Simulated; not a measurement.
Crystal: TePd.

```
CELL_PARAMETERS angstrom
3.63109 0.00000 0.00000
0.00000 3.63109 0.00000
0.00000 0.00000 3.63109
ATOMIC_POSITIONS crystal
Pd 0.00000 0.00000 0.00000
Te 0.50000 0.50000 0.50000
```

Measurements of this composition are mostly on another form, of space group No. 194.

Program: an electronic-structure code. Alike in all runs: task single point; potentials or basis all-electron LAPW, scalar-relativistic; cell as given; k mesh 5 × 5 × 5; smearing gaussian 0.05 eV; basis error allowed 0.001 eV/atom.

**Question.** Order these runs on this cell by their pressure, lowest first.
A. level PBE+U; spin off; U Pd d U = 6 eV; cutoff (eV) 189
B. level PBEsol+U; spin collinear, ferromagnetic start; U Pd d U = 3 eV; fixed moment (μB) 2.0; cutoff (eV) 190
C. level PBEsol+U; spin collinear, ferromagnetic start; U Pd d U = 6 eV; cutoff (eV) 190

**Answer.** C (-13.8 GPa), A (-9.7 GPa), B (-6.2 GPa).

Caveats: the k mesh is thin for a metal, which can move the energy by tens of meV per atom; U is the effective U less J, on atomic orbitals that reach past the spheres; the U is typed as a test and isn't derived for this compound; the total moment is fixed, so each spin has its own Fermi level (some runs); the starting moments weren't kept (some runs); U without spin polarisation on a metal has little footing (some runs).

Wall time of the runs with 2 atoms in the input: PBE+U single point, 3.8 s; PBEsol+U single point (2 runs), 9 to 12 s each. They ran on one thread of Arm Neoverse V2. The times give a sense of scale, and aren't a controlled comparison. The hosts were shared with other jobs. The program was a development build.
